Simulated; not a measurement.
Energy ranking of Ag₂PdS₂ structures

Method: DFT PBE, scalar-relativistic, plane waves, PAW. Settings: cutoff 420 eV, Γ-centred meshes spaced at most about 0.3 Å⁻¹, and about 0.25 Å⁻¹ or finer for metals (2π included), Gaussian smearing. No spin polarisation.

The zero of energy is the elements' standard structures at the same level; no fitted shifts are applied.

All energies are static (0 K, no zero-point motion). Only the structures computed here compete, so a lower one can exist. For metals, differences of a few meV/atom aren't resolved. Kohn–Sham gaps at this level usually fall short of measured ones. The reference form of S is held partly by dispersion forces, which this level lacks.

Invented guesses were relaxed alike, and ends that match in structure were merged. ΔE counts from the first row. Coordination counts S atoms around Ag and Pd (those within 1.25 times the shortest such distance or 1.15 times the sum of covalent radii; a plus sign parts nearer from farther groups; a slash parts the counts of unlike sites).

| # | reached from | type and space group | atoms | Å³/atom | coordination | ΔE (meV/atom) | gap on mesh (eV) |
| --- | --- | --- | --- | --- | --- | --- | --- |
| 1 | random cell | Pnnm (No. 58) | 10 | 19.4 | Ag 3, Pd 4 | 0 | 0.31 |
| 2 | FeB2W2 type (Immm) | Immm (No. 71) | 5 | 18.3 | Ag 6, Pd 4 | 81 | 0.00 |
| 3 | CaCd2P2 type (P-3m1) | P-3m1 (No. 164) | 5 | 18.3 | Ag 3, Pd 6 | 112 | 0.00 |
| 4 | random cell | I-4m2 (No. 119) | 5 | 21.8 | Ag 2/4, Pd 4 | 125 | 0.00 |
| 5 | Nb2B2Mo type (P4/mbm) | P4/mbm (No. 127) | 10 | 18.0 | Ag 2+4, Pd 4 | 127 | 0.00 |
| 6 | random cell | Pmmn (No. 59) | 10 | 21.1 | Ag 4, Pd 2 | 162 | 0.00 |

The lowest: Space group Pnnm (No. 58), orthorhombic, a = 5.204 Å, b = 10.702 Å, c = 3.492 Å. Ag is surrounded by 3 S at 2.55–2.68 Å, 1 Pd at 2.84 Å, 1 Ag at 2.86 Å and 1 Pd at 3.09 Å; Pd is surrounded by 4 S at 2.37 Å, 2 Ag at 2.84 Å and 2 Ag at 3.09 Å; around S lie 2 Pd at 2.37 Å and 3 Ag at 2.55–2.68 Å. Its energy over the elements is −0.120 eV/atom. It lies below the elements, which doesn't yet make it stable against other compounds or structures. An observed structure of this formula, if there is one, may be missing.

Space group Pnnm (No. 58). a = 5.204 Å, b = 10.702 Å, c = 3.492 Å, α = 90.00°, β = 90.00°, γ = 90.00°
```
atom  site  symmetry       x       y       z
  Ag    4g       ..m  0.9730  0.6331  0.0000
  Pd    2b     ..2/m  0.0000  0.0000  0.5000
   S    4g       ..m  0.8649  0.8657  0.0000
```

The second: Space group Immm (No. 71), orthorhombic, a = 3.404 Å, b = 6.844 Å, c = 7.844 Å. Ag is surrounded by 6 S at 2.87–2.94 Å, 2 Pd at 2.95 Å and 1 Ag at 3.03 Å; Pd is surrounded by 4 S at 2.39 Å and 4 Ag at 2.95 Å; S is surrounded by 2 Pd at 2.39 Å and 6 Ag at 2.87–2.94 Å. Counting S atoms around Ag and Pd, the first has Ag 3, Pd 4 and the second has Ag 6, Pd 4. Cells relaxed within their symmetry can be saddle points. Some candidate types were left out of the draw beforehand, so a known form may be missing.
